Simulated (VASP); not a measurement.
# CuI2 (Fm-3m) in VASP: notebook

The runs below take CuI2 through single point, with LDA+U, LDA.

All numbers are computed with VASP 6.6.1; they aren't measurements. Logs are shortened: lines on timing, memory, paths and dates and some standing lists are left out, and cuts for length are marked.

## (1) The structure

The structure is cubic, space group Fm-3m (No. 225). Conventional cell: a = 7.023 Å, b = 7.023 Å, c = 7.023 Å, α = 90.00°, β = 90.00°, γ = 90.00°. Around Cu (site symmetry m-3m) lie 8 I at 3.04 Å. I (site symmetry -43m) is surrounded by 4 Cu at 3.04 Å.

The cell comes from a database or a generator and needn't be the stable form of this composition.

## (2) Single point, LDA+U

Input file INCAR:

```
SYSTEM = CuI2
  ALGO = Normal
  EDIFF = 1E-6
  ENCUT = 520
  GGA = CA
  ISIF = 2
  ISMEAR = 0
  LASPH = .TRUE.
  LCHARG = .FALSE.
  LDAU = .TRUE.
  LDAUJ = 0 0
  LDAUL = 2 -1
  LDAUPRINT = 1
  LDAUTYPE = 2
  LDAUU = 3 0
  LMAXMIX = 4
  LREAL = .FALSE.
  LWAVE = .FALSE.
  NELM = 60
  PREC = Accurate
  SIGMA = 0.05
```

Input file KPOINTS:

```
k-points
0
G
  5 5 5
  0 0 0
```

Input file POSCAR:

```
CuI2
1.0
    0.0000000000      3.5112550600      3.5112550600
    3.5112550600      0.0000000000      3.5112550600
    3.5112550600      3.5112550600      0.0000000000
Cu I
1 2
Direct
    0.0000000000      0.0000000000      0.0000000000
    0.2500000000      0.2500000000      0.2500000000
    0.7500000000      0.7500000000      0.7500000000
```

Potentials or basis: VASP PAW LDA potentials, release 64 (Cu, I).

Command:

```bash
$ cat potpaw_LDA.64/Cu/POTCAR potpaw_LDA.64/I/POTCAR > POTCAR
$ mpirun -np 1 vasp_std > vasp.out
```

OUTCAR:

```text
SYSTEM = CuI2
   EDIFF = 1E-6
   ENCUT = 520
   GGA = CA
   ISIF = 2
   ISMEAR = 0
   LASPH = .TRUE.
   LREAL = .FALSE.
   NELM = 60
   PREC = Accurate

 ion  position               nearest neighbor table
   1  0.000  0.000  0.000-   3 3.04   3 3.04   3 3.04   2 3.04   3 3.04   2 3.04   2 3.04   2 3.04

   2  0.250  0.250  0.250-   1 3.04   1 3.04   1 3.04   1 3.04   3 3.51   3 3.51   3 3.51   3 3.51
                             3 3.51   3 3.51
   3  0.750  0.750  0.750-   1 3.04   1 3.04   1 3.04   1 3.04   2 3.51   2 3.51   2 3.51   2 3.51
                             2 3.51   2 3.51

  LATTYP: Found a face centered cubic cell.
 ALAT       =     7.0225101200

  Lattice vectors:

 A1 = (   0.0000000000,   3.5112550600,   3.5112550600)
 A2 = (   3.5112550600,   0.0000000000,   3.5112550600)
 A3 = (   3.5112550600,   3.5112550600,   0.0000000000)

Analysis of symmetry for initial positions (statically):
=====================================================================
 Subroutine PRICEL returns:
 Original cell was already a primitive cell.

 Routine SETGRP: Setting up the symmetry group for a
 face centered cubic supercell.

 Subroutine GETGRP returns: Found 48 space group operations
 (whereof 48 operations were pure point group operations)
 out of a pool of 48 trial point group operations.

The static configuration has the point symmetry O_h .

Analysis of symmetry for dynamics (positions and initial velocities):
=====================================================================
 Subroutine PRICEL returns:
 Original cell was already a primitive cell.

 Routine SETGRP: Setting up the symmetry group for a
 face centered cubic supercell.

 Subroutine GETGRP returns: Found 48 space group operations
 (whereof 48 operations were pure point group operations)
 out of a pool of 48 trial point group operations.

The dynamic configuration has the point symmetry O_h .

 Subroutine INISYM returns: Found 48 space group operations
 (whereof 48 operations are pure point group operations),
 and found     1 'primitive' translations

----------------------------------------------------------------------------------------

                                     Primitive cell

  volume of cell :      86.5799

  direct lattice vectors                    reciprocal lattice vectors
     0.000000000  3.511255060  3.511255060    -0.142399225  0.142399225  0.142399225
     3.511255060  0.000000000  3.511255060     0.142399225 -0.142399225  0.142399225
     3.511255060  3.511255060  0.000000000     0.142399225  0.142399225 -0.142399225

  length of vectors
     4.965664527  4.965664527  4.965664527     0.246642693  0.246642693  0.246642693

  position of ions in fractional coordinates (direct lattice)
     0.000000000  0.000000000  0.000000000
     0.250000000  0.250000000  0.250000000
     0.750000000  0.750000000  0.750000000

  ion indices of the primitive-cell ions
   primitive index   ion index
                 1           1
                 2           2
                 3           3

----------------------------------------------------------------------------------------

 KPOINTS: k-points

Automatic generation of k-mesh.
 Grid dimensions read from file:
 generate k-points for:    5    5    5

 Generating k-lattice:

  Cartesian coordinates                     Fractional coordinates (reciprocal lattice)
    -0.028479845  0.028479845  0.028479845     0.200000000  0.000000000  0.000000000
     0.028479845 -0.028479845  0.028479845     0.000000000  0.200000000  0.000000000
     0.028479845  0.028479845 -0.028479845     0.000000000  0.000000000  0.200000000

  Length of vectors
     0.049328539  0.049328539  0.049328539
[... 31 lines left out ...]
   ISTART =      0    job   : 0-new  1-cont  2-samecut
   ICHARG =      2    charge: 1-file 2-atom 10-const
   ISPIN  =      1    spin polarized calculation?
   LNONCOLLINEAR =      F non collinear calculations
   LSORBIT =      F    spin-orbit coupling
   LASPH  =      T    aspherical Exc in radial PAW
   ENCUT  =  520.0 eV  38.22 Ry    6.18 a.u.   9.23  9.23  9.23*2*pi/ulx,y,z
   NELM   =     60;   NELMIN=  2; NELMDL= -5     # of ELM steps
   EDIFF  = 0.1E-05   stopping-criterion for ELM
   LREAL  =      F    real-space projection
   EDIFFG = 0.1E-04   stopping-criterion for IOM
   NSW    =      0    number of steps for IOM
   IBRION =     -1    ionic relax: 0-MD 1-quasi-New 2-CG
   NFREE  =      0    steps in history (QN), initial steepest desc. (CG)
   ISIF   =      2    stress and relaxation
   ISYM   =      2    0-nonsym 1-usesym 2-fastsym
   POTIM  = 0.5000    time-step for ionic-motion
   TEBEG  =    0.0;   TEEND  =   0.0 temperature during run
   PSTRESS=    0.0 pullay stress
   NELECT =      25.0000    total number of electrons
   NUPDOWN=      -1.0000    fix difference up-down
   EMIN   =  10.00;   EMAX   =-10.00  energy-range for DOS
   EFERMI =   0.00;   METHOD = LEGACY
   ISMEAR =     0;   SIGMA  =   0.05  broadening in eV -4-tet -1-fermi 0-gaus
   EFERMI_NEDOS =   21; number of points for ismear=-14 and -15
   IALGO  =     38    algorithm
   IMIX   =      4    mixing-type and parameters
     AMIX     =   0.40;   BMIX     =  1.00
     AMIX_MAG =   1.60;   BMIX_MAG =  1.00
  volume/ion in A,a.u.               =      28.86       194.76
  Fermi-wavevector in a.u.,A,eV,Ry     =   1.082054  2.044786 15.930271  1.170842
  Thomas-Fermi vector in A             =   2.218086
   LORBIT       =      0    0 simple, 1 ext, 2 COOP (PROOUT), +10 PAW based schemes
 LDA+U is selected, type is set to LDAUTYPE =  2
   angular momentum for each species LDAUL =     2   -1
   U (eV)           for each species LDAUU =   3.0  0.0
   J (eV)           for each species LDAUJ =   0.0  0.0
   GGA     = CA    functional components
   LHFCALC =     F    Hartree Fock is set to
   AEXX    =    0.0000 exact exchange contribution
   IVDW    =     0    specifies the selected vdW correction
   LEPSILON=     F    determine dielectric tensor
   LRPA    =     F    only Hartree local field effects (RPA)
 non-spin polarized calculation
 Gauss-broadening in eV      SIGMA  =   0.05
  energy-cutoff  :      520.00
  volume of cell :       86.58
 maximum number of plane-waves:      2345
 NGX is ok and might be reduce to    40
   NGX = 19   NGY = 19   NGZ = 19

atom =   1  type =  1  l = 2

 onsite density matrix

spin component  1

  0.9458  0.0000 -0.0000  0.0000 -0.0000
  0.0000  0.9458 -0.0000 -0.0000 -0.0000
 -0.0000 -0.0000  0.9427 -0.0000  0.0000
  0.0000 -0.0000 -0.0000  0.9458 -0.0000
 -0.0000 -0.0000  0.0000 -0.0000  0.9427

spin component  2

  0.9458  0.0000 -0.0000  0.0000 -0.0000
  0.0000  0.9458 -0.0000 -0.0000 -0.0000
 -0.0000 -0.0000  0.9427 -0.0000  0.0000
  0.0000 -0.0000 -0.0000  0.9458 -0.0000
 -0.0000 -0.0000  0.0000 -0.0000  0.9427

 occupancies and eigenvectors

  o =  0.9427  v =  0.0000  0.0000  0.9969  0.0000  0.0789  0.0000  0.0000  0.0000  0.0000  0.0000      0.0000  0.0000  0.0000  0.0000  0.0000  0.0000  0.0000  0.0000  0.0000  0.0000
  o =  0.9427  v =  0.0000  0.0000  0.0000  0.0000  0.0000  0.0000  0.0000  0.9969  0.0000  0.0789      0.0000  0.0000  0.0000  0.0000  0.0000  0.0000  0.0000  0.0000  0.0000  0.0000
  o =  0.9427  v =  0.0000  0.0000  0.0789 -0.0000 -0.9969  0.0000  0.0000  0.0000  0.0000  0.0000      0.0000  0.0000  0.0000  0.0000  0.0000  0.0000  0.0000  0.0000  0.0000  0.0000
  o =  0.9427  v =  0.0000  0.0000  0.0000  0.0000  0.0000  0.0000  0.0000  0.0789 -0.0000 -0.9969      0.0000  0.0000  0.0000  0.0000  0.0000  0.0000  0.0000  0.0000  0.0000  0.0000
  o =  0.9458  v =  0.0000  0.0000  0.0000  0.0000  0.0000  1.0000  0.0000  0.0000  0.0000  0.0000      0.0000  0.0000  0.0000  0.0000  0.0000  0.0000  0.0000  0.0000  0.0000  0.0000
  o =  0.9458  v =  1.0000  0.0000  0.0000  0.0000  0.0000  0.0000  0.0000  0.0000  0.0000  0.0000      0.0000  0.0000  0.0000  0.0000  0.0000  0.0000  0.0000  0.0000  0.0000  0.0000
  o =  0.9458  v =  0.0000  0.0000  0.0000  0.0000  0.0000  0.0000 -0.4635  0.0000 -0.8861  0.0000      0.0000  0.0000  0.0000  0.0000  0.0000  0.0000  0.0000  0.0000  0.0000  0.0000
  o =  0.9458  v =  0.0000 -0.4635  0.0000 -0.8861  0.0000  0.0000  0.0000  0.0000  0.0000  0.0000      0.0000  0.0000  0.0000  0.0000  0.0000  0.0000  0.0000  0.0000  0.0000  0.0000
  o =  0.9458  v =  0.0000  0.8861 -0.0000 -0.4635  0.0000  0.0000  0.0000  0.0000  0.0000  0.0000      0.0000  0.0000  0.0000  0.0000  0.0000  0.0000  0.0000  0.0000  0.0000  0.0000
  o =  0.9458  v =  0.0000  0.0000  0.0000  0.0000  0.0000  0.0000  0.8861 -0.0000 -0.4635  0.0000      0.0000  0.0000  0.0000  0.0000  0.0000  0.0000  0.0000  0.0000  0.0000  0.0000

 number of electron      24.9999993 magnetization

 Free energy of the ion-electron system (eV)
  ---------------------------------------------------
  ext. energy  EPLUGINS =         0.00000000
  ---------------------------------------------------
  free energy    TOTEN  =        -6.71833547 eV

  energy without entropy =       -6.71265596  energy(sigma->0) =       -6.71549572

 E-fermi :   4.6871     XC(G=0):  -9.5628

 val. band max:        4.6711355476   @ k =  -0.4000   0.4000   0.2000
 cond. band min:       4.8556942411   @ k =   0.4000   0.4000   0.0000
 fundamental gap:      0.1845586935
 Fermi energy:         4.6871309146

 k-point     1 :       0.0000    0.0000    0.0000
  band No.  band energies     occupation
      1      -9.1164      2.00000
      2      -6.7059      2.00000
      3       0.7065      2.00000
      4       0.7065      2.00000
      5       0.7065      2.00000
      6       2.3895      2.00000
[... 167 lines left out ...]
      3      -0.4937      2.00000
      4       0.0252      2.00000
      5       1.3300      2.00000
      6       1.8755      2.00000
[... 8 lines left out ...]
     15       9.6225      0.00000
     16      10.8711      0.00000

------------------------ aborting loop because EDIFF is reached ----------------------------------------

  FORCE on cell =-STRESS in cart. coord.  units (eV):
  Direction    XX          YY          ZZ          XY          YZ          ZX
  --------------------------------------------------------------------------------------
  -------------------------------------------------------------------------------------
  Total       -1.0274166     -1.0274166     -1.0274166     -0.0000000     -0.0000000      0.0000000
  in kB      -19.0125359    -19.0125359    -19.0125359     -0.0000000     -0.0000000      0.0000000
  external PRESSURE =     -19.0125359 kB  Pullay stress =       0.0000000 kB

 VOLUME and BASIS-vectors are now :
 -----------------------------------------------------------------------------
  energy-cutoff  :      520.00
  volume of cell :       86.58
      direct lattice vectors                 reciprocal lattice vectors
     0.000000000  3.511255060  3.511255060    -0.142399225  0.142399225  0.142399225
     3.511255060  0.000000000  3.511255060     0.142399225 -0.142399225  0.142399225
     3.511255060  3.511255060  0.000000000     0.142399225  0.142399225 -0.142399225

 POSITION                                       TOTAL-FORCE (eV/Angst)
 -----------------------------------------------------------------------------------
      0.00000      0.00000      0.00000        -0.000000      0.000000     -0.000000
      1.75563      1.75563      1.75563         0.000000      0.000000      0.000000
      5.26688      5.26688      5.26688        -0.000000     -0.000000     -0.000000
 -----------------------------------------------------------------------------------
    total drift:                               -0.000000      0.000000      0.000000

  FREE ENERGIE OF THE ION-ELECTRON SYSTEM (eV)
  ---------------------------------------------------
  free  energy   TOTEN  =        -6.7183354700 eV

  energy  without entropy=       -6.7126559602  energy(sigma->0) =       -6.71549572
```

Wall time 16 s (1 thread of Intel Xeon 6975P-C (Granite Rapids), shared host); peak memory 0.18 GiB.

What came out:

* Free energy: -6.7183 eV
* Pressure: -1.9 GPa
* Band gap on the k mesh: none (metal or under the smearing width)

Levels at points of the mesh, in eV from the Fermi level:
| k point | band 9 | band 10 | band 11 | band 12 | band 13 | band 14 | band 15 | band 16 |
| --- | --- | --- | --- | --- | --- | --- | --- | --- |
| (0.00, 0.00, 0.00) | -1.35 | -1.35 | -0.87 | -0.87 | -0.87 | 1.26 | 3.41 | 3.41 |

Eigenvalues of the final occupation matrices:
| site | spin | trace | eigenvalues |
| --- | --- | --- | --- |
| site 1 d | 1 | 4.72 | 0.94 0.94 0.95 0.95 0.95 |
| site 1 d | 2 | 4.72 | 0.94 0.94 0.95 0.95 0.95 |

Caveat: an odd number of electrons without spin polarisation forces a metal; a magnetic or distorted state may lie lower; the run has no spin polarisation; U without spin polarisation on a metal has little footing.

## (3) Single point, LDA, collinear spin, ferromagnetic start

Input file INCAR:

```
PREC = Accurate ; ENCUT = 520
EDIFF = 1E-6 ; ISMEAR = 0
SIGMA = 0.05 ; LREAL = False
LASPH = True ; NELM = 100
ALGO = Normal ; ISIF = 2
LWAVE = False ; LCHARG = False
ISPIN = 2 ; MAGMOM = 0.6 0 0
LORBIT = 11 ; LMAXMIX = 4
```

Input file KPOINTS:

```
Automatic mesh
0
Gamma
  5 5 5
```

POSCAR is that of step 2.

Potentials or basis: VASP PAW LDA potentials, release 64 (Cu, I).

Command:

```bash
$ cat potpaw_LDA.64/Cu/POTCAR potpaw_LDA.64/I/POTCAR > POTCAR
$ mpirun -np 1 vasp_std > vasp.out
```

OUTCAR:

```text
PREC = Accurate
   ENCUT = 520
   EDIFF = 1E-6
   ISMEAR = 0
   LREAL = False
   LASPH = True
   NELM = 100
   ISIF = 2
   ISPIN = 2
   LORBIT = 11

 ion  position               nearest neighbor table
   1  0.000  0.000  0.000-   3 3.04   3 3.04   3 3.04   2 3.04   3 3.04   2 3.04   2 3.04   2 3.04

   2  0.250  0.250  0.250-   1 3.04   1 3.04   1 3.04   1 3.04   3 3.51   3 3.51   3 3.51   3 3.51
                             3 3.51   3 3.51
   3  0.750  0.750  0.750-   1 3.04   1 3.04   1 3.04   1 3.04   2 3.51   2 3.51   2 3.51   2 3.51
                             2 3.51   2 3.51

[... 592 lines left out ...]
  energy-cutoff  :      520.00
  volume of cell :       86.58
      direct lattice vectors                 reciprocal lattice vectors
     0.000000000  3.511255060  3.511255060    -0.142399225  0.142399225  0.142399225
     3.511255060  0.000000000  3.511255060     0.142399225 -0.142399225  0.142399225
     3.511255060  3.511255060  0.000000000     0.142399225  0.142399225 -0.142399225

 POSITION                                       TOTAL-FORCE (eV/Angst)
 -----------------------------------------------------------------------------------
      0.00000      0.00000      0.00000        -0.000000     -0.000000     -0.000000
      1.75563      1.75563      1.75563         0.000000      0.000000      0.000000
      5.26688      5.26688      5.26688        -0.000000     -0.000000     -0.000000
 -----------------------------------------------------------------------------------
    total drift:                               -0.000000      0.000000      0.000000

  FREE ENERGIE OF THE ION-ELECTRON SYSTEM (eV)
  ---------------------------------------------------
  free  energy   TOTEN  =        -7.5746624611 eV

  energy  without entropy=       -7.5689384826  energy(sigma->0) =       -7.57180047

 total charge

# of ion       s       p       d       tot
------------------------------------------
    1        0.247   0.160   9.318   9.726
    2        1.547   2.664   0.030   4.241
    3        1.547   2.664   0.030   4.241
--------------------------------------------------
tot          3.340   5.488   9.379  18.207

 magnetization (x)

# of ion       s       p       d       tot
------------------------------------------
    1        0.000   0.000  -0.000  -0.000
    2       -0.000  -0.000  -0.000  -0.001
    3       -0.000  -0.000  -0.000  -0.001
--------------------------------------------------
tot          0.000  -0.001  -0.000  -0.001
```

stdout:

```text
POSCAR found type information on POSCAR CuI
 POSCAR found :  2 types and       3 ions
 scaLAPACK will be used
 LDA part: xc-table for (Slater(with rela. corr.)+CA(PZ))
 , standard interpolation
 POSCAR, INCAR and KPOINTS ok, starting setup
 FFT: planning ... GRIDC
 FFT: planning ... GRID_SOFT
 FFT: planning ... GRID
 WAVECAR not read
 entering main loop
```

It took 28 s on 1 thread of Intel Xeon 6975P-C (Granite Rapids), shared host; peak memory 0.19 GiB.

Results:

- Free energy: -7.5747 eV
- Pressure: -1.9 GPa
- Band gap on the k mesh: none (metal or under the smearing width)
- Net moment: 0.00 μB per cell
- Valence electrons inside the program's atomic spheres: Cu 9.73; I 4.24

Caveat: semilocal functionals often make such compounds metallic where correlation or magnetic order opens a gap, which also shifts bond lengths. Spin-orbit coupling is left out, which matters for the levels of I.

(Part 1 of 2 ends here.)
